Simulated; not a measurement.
# HfTiO4: the band gap up the ladder of functionals

An exercise on one series of results from a longer session: the logs are not shown, and one member is left open.

Program: an electronic-structure code. PAW datasets, plane waves. The cell comes from a prototype generator: it can be a known phase or a hypothetical one. Spin polarisation is off.

## Starting point

The cell was relaxed beforehand with r2SCAN.

Space group P2_1/m (No. 11), monoclinic; conventional cell a = 5.289 Å, b = 3.386 Å, c = 7.387 Å, β = 103.3°, 10.73 Å³ an atom. Around Hf lie 7 O at 2.03–2.31 Å; around O lie 1 Ti at 1.94 Å and 3 Hf at 2.16–2.31 Å; around O lie 2 Hf at 2.03 Å and 1 Ti at 2.04 Å; around Ti lie 5 O at 1.94–2.04 Å; around O lie 1 Ti at 1.95 Å and 1 Hf at 2.03 Å.

The structure in full:

Space group P2_1/m (No. 11). a = 5.289 Å, b = 3.386 Å, c = 7.387 Å, α = 90.00°, β = 103.34°, γ = 90.00°
```csv
atom,site,symmetry,x,y,z
Hf,2e,m,0.2554,0.7500,0.8318
O,2e,m,0.4391,0.7500,0.1247
O,2e,m,0.0601,0.2500,0.8637
Ti,2e,m,0.2786,0.7500,0.3362
O,2e,m,0.4127,0.7500,0.6057
O,2e,m,0.1112,0.2500,0.3637
```

The first run:

input.yaml

```yaml
crystal:
  lattice:
    - [5.2519316185, 0.0, 0.6212289172]
    - [0.0, 3.3864512869, 0.0]
    - [0.8485664977, 0.0, 7.3378936035]
  atoms:
    - { symbol: Hf, position: [0.2554478826, 0.25, 0.1682194395] }
    - { symbol: Hf, position: [0.7445521174, 0.75, 0.8317805605] }
    - { symbol: O, position: [0.4390955037, 0.25, 0.8752892086] }
    - { symbol: O, position: [0.5609044963, 0.75, 0.1247107914] }
    - { symbol: O, position: [0.0600682564, 0.75, 0.1363140243] }
    - { symbol: O, position: [0.9399317436, 0.25, 0.8636859757] }
    - { symbol: Ti, position: [0.2786098367, 0.25, 0.6638182888] }
    - { symbol: Ti, position: [0.7213901633, 0.75, 0.3361817112] }
    - { symbol: O, position: [0.4126523049, 0.25, 0.3942646007] }
    - { symbol: O, position: [0.5873476951, 0.75, 0.6057353993] }
    - { symbol: O, position: [0.1112113675, 0.75, 0.6362885836] }
    - { symbol: O, position: [0.8887886325, 0.25, 0.3637114164] }
kpoints:
  mp_grid: { grid: [6, 8, 4] }
  band_path:
    path:
      - [0.0, 0.0, 0.0]
      - [-3.733146794348e-35, -0.5, -1.099486531804e-18]
      - [3.341455832768e-18, -0.5, -0.5]
      - [3.341455832768e-18, -2.464465219536e-19, -0.5]
      - [0.0, 0.0, 0.0]
      - [-0.5, -3.757397739951e-19, -0.5]
      - [-0.5, -0.5, -0.5]
      - [-3.733146794348e-35, -0.5, -1.099486531804e-18]
      - [-0.5, -0.5, 3.216826663904e-17]
      - [-0.5, -1.292932520414e-19, 3.216826663904e-17]
      - [0.0, 0.0, 0.0]
    npoints: 10
hamiltonian:
  xc: pbe
scf:
  occupations: { method: fermi_dirac, width: 0.02 }
  n_extra_bands: 7
output:
  forces: true
  stress: true
  eigenvalues: true
  write_density: true
  write_potential: true
  elf: true
  volumetric_format: npy
```

Steps of the session up to this table: Band structure with PBE; Single point with r2SCAN; HSE06 at the same geometry; PBE+SOC; Single point with PBE0.

One table of the session follows, with a row left open; its other results are not shown here.

```
  level  gap (eV)
    PBE      2.90
 r2SCAN         ?
  HSE06      4.56
PBE+SOC      2.90
   PBE0      5.33
```

**Question.** Estimate the row for r2SCAN.

The run gave: gap (eV): 3.29. In the column «gap (eV)» it lies between PBE+SOC (2.90) and HSE06 (4.56).

Meshes: PBE 6×8×4, r2SCAN 6×8×4, HSE06 4×4×2, PBE+SOC 6×8×4, PBE0 4×4×2

In words: The gap runs from 2.90 eV (PBE+SOC) to 5.33 eV (PBE0). Against HSE06, PBE is short by 1.66 eV, at 64 % of it, and r2SCAN 72 %. PBE0 lies 0.76 eV above HSE06, which differs from it by screening the long-range exchange.

Limits of these values: Warnings in the runs' records: stress exchange threshold loose, stress scf threshold loose.

Time and hardware: 5 timed runs behind this (inputs of 12 atoms) needed 11 s to 1.9 min of wall time each (median 43 s), on one NVIDIA H100 GPU, with 2 threads of AMD EPYC 7R13 (Zen 3). For example: PBE band structure, 11 s; r2SCAN single point, 43 s; PBE0 single point, 71 s; HSE06 single point, 1.9 min. The times give a sense of scale, and aren't a controlled comparison. The hosts were shared, and the program was a development build.
